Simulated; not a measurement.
# Be₃Pt: from a trial structure to a relaxed crystal

The calculation used DFT PBE, scalar-relativistic, plane waves, PAW. Cutoff 420 eV, Γ-centred k mesh, Gaussian smearing, no spin polarisation in the final step.

Be₃Pt was placed on the A15 structure type (Pm-3n, No. 223), with Pt in place of Si, Be in place of Cr, at a guessed volume.

```xyz
8
Lattice="4.2850 0.0000 0.0000 0.0000 4.2850 0.0000 0.0000 0.0000 4.2850" Properties=species:S:1:pos:R:3 pbc="T T T"
Be    0.0000    2.1425    1.0712
Be    0.0000    2.1425    3.2137
Be    1.0712    0.0000    2.1425
Be    3.2137    0.0000    2.1425
Be    2.1425    3.2137    0.0000
Be    2.1425    1.0712    0.0000
Pt    0.0000    0.0000    0.0000
Pt    2.1425    2.1425    2.1425
```

Cell and atoms relax at zero pressure; the relaxation can't lower the symmetry of the start. After a coarse first stage the cell is made exact in the group found at 0.06 Å.

Energies over the elements count from the elements' standard structures at the same level, with no empirical corrections.

Problem. Describe the relaxed structure.

Solution. It keeps Pm-3n (No. 223). The result has the A15 structure. Conventional cell: a = 4.336 Å. Around Be lie 2 Be at 2.17 Å, 4 Pt at 2.42 Å and 8 Be at 2.66 Å; Pt is coordinated by 12 Be at 2.42 Å.

Space group Pm-3n (No. 223). a = 4.336 Å, b = 4.336 Å, c = 4.336 Å, α = 90.00°, β = 90.00°, γ = 90.00°
```json
{"atom": "Be", "site": "6c", "symmetry": "-4m.2", "x": "0.0000", "y": "0.5000", "z": "0.2500"}
{"atom": "Pt", "site": "2a", "symmetry": "m-3.", "x": "0.0000", "y": "0.0000", "z": "0.0000"}
```

Problem. What are its volume, energy, density and gap?

Solution. The volume per atom is 10.19 Å³, the density is 9.05 g/cm³ and the energy over the elements is -0.38 eV/atom. The gap on the 10×10×10 mesh is 0 eV (a metal).

The final run used a 10×10×10 mesh on its 8-atom cell and 0.10 eV smearing. For metals, differences of a few meV/atom aren't resolved. Spin–orbit coupling is left out. Symmetry constrained the relaxation, so the result can be a saddle point.

Cost: 3 runs of about 0.65 core-minutes in all, on Arm Neoverse V1 (shared hosts).